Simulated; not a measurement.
## Relaxing KTaOs

These are results of an electronic-structure code, DFT PBE, scalar-relativistic, plane waves, PAW, not measurements. Cutoff 420 eV, Γ-centred k mesh, Gaussian smearing, no spin polarisation in the final step.

The start puts KTaOs on the sites of a reported LaSF cell (P4/nmm, No. 129), with K in place of La, Ta in place of S, Os in place of F, at a guessed volume.

```xyz
6
Lattice="4.1178 0.0000 0.0000 0.0000 4.1178 0.0000 0.0000 0.0000 7.1043" Properties=species:S:1:pos:R:3 pbc="T T T"
K     2.0589    0.0000    1.6375
K     0.0000    2.0589    5.4667
Ta    2.0589    0.0000    4.6036
Ta    0.0000    2.0589    2.5007
Os    0.0000    0.0000    0.0000
Os    2.0589    2.0589    0.0000
```

Cell and atoms relax at zero pressure; the relaxation can't lower the symmetry of the start. After a coarse first stage the cell is made exact in the group found at 0.06 Å.

Energies over the elements count from the elements' standard structures at the same level, with no empirical corrections.

(1) Describe the relaxed structure.

(2) What are its volume, energy, density and gap?

Answers

(1) It keeps P4/nmm (No. 129), but not the shape of the type it started on. Conventional cell: a = 4.168 Å, c = 11.157 Å. Around K lie 4 Ta at 3.75 Å, 4 K at 4.17 Å, 4 Os at 4.32 Å and 4 K at 4.65 Å (next Ta at 5.24 Å); around Ta lie 4 Os at 2.54 Å; Os is coordinated by 4 Ta at 2.54 Å and 4 Os at 2.95 Å.

```
K Ta Os
1.0
     4.16806    0.00000    0.00000
     0.00000    4.16806    0.00000
     0.00000    0.00000   11.15660
K Ta Os
2 2 2
Direct
  0.50000 0.00000 0.33880
  0.00000 0.50000 0.66120
  0.50000 0.00000 0.86939
  0.00000 0.50000 0.13061
  0.00000 0.00000 0.00000
  0.50000 0.50000 0.00000
```

(2) The volume per atom is 32.30 Å³. The density is 7.03 g/cm³, the energy over the elements is 0.60 eV/atom and the gap on the 10×10×4 mesh is 0 eV (a metal).

The final run used a 10×10×4 mesh on its 6-atom cell and 0.10 eV smearing. The k mesh leaves about 4 meV/atom of noise in metals. Spin–orbit coupling is left out. A structure relaxed within its symmetry needn't be a true minimum. The steps took about 5 core-minutes in all.